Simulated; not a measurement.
The cell is AlGa3N4 as one 8-atom ordering (Pmm2) on the zincblende lattice; cell and atoms were relaxed with r2SCAN. It is orthorhombic, Pmm2 (No. 25); conventional cell a = 3.158 Å, b = 6.318 Å, c = 4.463 Å, 11.13 Å³ an atom. Around Al lie 4 N at 1.89–1.90 Å; around N lie 2 Al at 1.90 Å and 2 Ga at 1.96 Å; around Ga lie 4 N at 1.94–1.96 Å; around N lie 1 Al at 1.89 Å and 3 Ga at 1.95 Å; around Ga lie 4 N at 1.94–1.95 Å; around N lie 4 Ga at 1.94 Å.

The questions ask for values computed with a plane-wave code on this geometry. Values at 0 K without nuclear motion; no magnetic order is allowed, and the phase may be a hypothetical one.

(1) What gap does PBE give, and where are the band edges?

(2) Estimate the gap with PBE+SOC on 8×4×6.

(3) What does r2SCAN give for the gap (8×4×6 mesh)?

(4) What are ε∞ and the Born charges with r2SCAN?

Answers

(1) The PBE gap is direct at Γ: 2.26 eV.

(2) PBE+SOC gives a direct gap of 2.26 eV at Γ. The gap differs by 0.00 eV from PBE's.

(3) The r2SCAN gap is direct at Γ: 2.72 eV. The gap differs by +0.46 eV from PBE's.

(4) ε∞: 5.13 along x and y, 5.11 along z. Born charges, averaged over directions: Al +2.60, N -2.63, Ga +2.63 e. The program notes that the ground state's band table doesn't vouch for all the bands that the response reads.

Only the levels marked +SOC include spin-orbit coupling.

Set aside, since their points miss a band edge that the other levels read or their mesh is too coarse: HSE06, PBE0.

Time and hardware: 6 timed runs behind this (inputs of 8 atoms) needed 4.3 to 68 s of wall time each (median 33 s), on 2 threads of AMD EPYC 7R13 (Zen 3), plus one NVIDIA H100 GPU for 2 of the runs. Of these: PBE band structure, 13 s on 2 threads; r2SCAN relaxation, 68 s on 2 threads. The times give a sense of scale, and aren't a controlled comparison. The hosts were shared with other jobs. The program was a development build.
